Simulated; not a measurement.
## A plane-wave run on LaN

The input, for the program (plane waves, PAW):

```yaml
crystal:
  lattice:
    - [0.0, 2.729586, 2.729586]
    - [2.729586, 0.0, 2.729586]
    - [2.729586, 2.729586, 0.0]
  atoms:
    - { symbol: La, position: [0.0, 0.0, 0.0] }
    - { symbol: "N", position: [0.5, 0.5, 0.5] }
  symmetry: { tolerance: 0.0003 }
kpoints:
  mp_grid: { grid: [8, 8, 8], shift: [0, 0, 0] }
  band_path:
    path:
      - [0.0, 0.0, 0.0]
      - [0.5, 0.0, 0.5]
      - [0.625, 0.25, 0.625]
      - [0.375, 0.375, 0.75]
      - [0.0, 0.0, 0.0]
      - [0.5, 0.5, 0.5]
      - [0.5, 0.25, 0.75]
      - [0.5, 0.0, 0.5]
    npoints: 8
magnetization:
  spin_polarized: false
scf:
  occupations: { method: fermi_dirac, width: 0.0703 }
  lower_state_search: "off"
  max_iter: 200
hamiltonian:
  pseudopotentials: { kind: paw }
  xc: r2scan
basis:
  ecutwfc: 500
  fft_grid_basis: typed
output:
  forces: true
  stress: true
  eigenvalues: true
  bader: true
  populations: true
  elf: true
  write_potential: true
  volumetric_format: npy
  dos:
    e_range: [-12, 8]
    de: 0.05
    projected: { site_lists: { La: [La], "N": ["N"] } }
checkpoint:
  read: saved_state
```

The saved state is an earlier solution for the same cell, perhaps on another mesh. 

Parts of the output:

```
La: projections on atomic orbitals take those of the free atom [Kr 4d10] 4f0 5s2 5p6 5d1 6s2, of charge +0.00 (hamiltonian.pseudopotentials.projection_atoms); the dataset's partial waves leave at most 1.9e-5 of an orbital's norm unspanned inside its sphere
Pseudopotentials: kind: paw
Pseudopotential: La, paw, valence charge 11, recommended cutoff 500 eV (meta_gga), La.paw
Pseudopotential: N, paw, valence charge 5, recommended cutoff 500 eV (meta_gga), N.paw
Functional definition: r2SCAN
  exchange = r2scan_x(k0 = k0, k1 = k1, a1 = a1)
  correlation = r2scan_c
Crystal: 2 atoms, lattice volume = 40.674 Å³
Basis set: ecut = 500 eV, 1037 PW (Γ), exchange–correlation on 120×120×120 points (64 copies of the dense FFT grid, shifted against one another)
Bands: 12, of which v1, the nominal top of the filled ones, is band 8 counted from 1 (7 counted from 0)
Symmetry: 48 space group operations
Space group: Fm-3m (ITA 225), of the structure as read, at distance tolerance 1.0e-3 Å
k-points: 29 of 512
Initial density: read from a saved state, or passed on in memory by an earlier SCF of this step, an earlier step, the calling program or the single point that the run made first
Functional: x = r2scan, c = r2scan; τ floored in thin density (d = 2e-4 eV/Å³)
SCF iter   1: F=-6652.4207 eV  Δρ=5.09e-4  dr2=4.29e-5  dr2_τ=2.91e-3
SCF iter   2: F=-6652.4210 eV  Δρ=4.82e-4  dr2=1.14e-4  dr2_τ=1.85e-5  recentre
SCF iter   3: F=-6652.4211 eV  Δρ=2.61e-4  dr2=4.14e-6  dr2_τ=1.08e-5
SCF iter   4: F=-6652.4211 eV  Δρ=8.12e-5  dr2=3.62e-7  dr2_τ=1.13e-6
SCF iter   5: F=-6652.4211 eV  Δρ=2.93e-5  dr2=4.02e-7  dr2_τ=4.52e-8
SCF iter   6: F=-6652.4211 eV  Δρ=1.60e-5  dr2=1.10e-7  dr2_τ=1.01e-8
SCF iter   7: F=-6652.4211 eV  Δρ=6.40e-6  dr2=1.86e-8  dr2_τ=1.60e-9
Free energy (F): -6652.4211 eV
Harris-Foulkes:  -6652.4211 eV  (|F-HF|=8.07e-9)
Internal energy: -6652.4207 eV  (E = F + TS)
E sigma→0 (E₀):  -6652.4209 eV
Entropy (-TS):   -0.0003 eV (-0.157 meV/atom)
Fermi energy:    10.5687 eV
--- Per-component energies (eV) ---
  E_band       = -24.5197
  E_kinetic    = 316.8593
  E_local      = -453.1500  (includes V_loc(G=0)·N_el)
  E_nonlocal   = 139.1937
  E_hartree    = 142.6508
  E_xc         = -191.1643
  E_vxc        = -243.9687  (∫ρ·V_xc dr)
  E_paw        = -5565.9338  (= ΣΔE_a)
  E_vpaw       = -81.8029  (= ΣTr[D̂ρ^β])
  E_aug_tail   = 0.0000  (compensation charges beyond the density's cutoff)
  E_vtau       = 13.0473  (kinetic-family band-sum trace: ∫τ·v_τ [+ j·A + Jᵃ·Aᵃ] dr)
  E_ewald      = -1040.9153
  E_core_change = 0.0389  (= ΣΔE_core)
  E_smearing   = -0.0003  (= −TS)
--- Stress (GPa, compression-positive) ---
       -9.3999       0.0000       0.0000
        0.0000      -9.3999       0.0000
        0.0000       0.0000      -9.3999
  P = ⅓ Tr σ = -9.3999 GPa (-93.999 kbar)
--- Bader charges: 2 sites ---
  site symbol  charge [e]  shift [e]
     0     La      1.8377     0.0000
     1      N     -1.8377     0.0000
```

Origin: a known structure type with other elements, at an estimated volume, so it need not be a known compound. Caveats: f levels without a U or exact exchange are poorly placed.

Run time: the run behind this (2 atoms in its input) took 11 s on one thread (processor not recorded). The program was a development build.
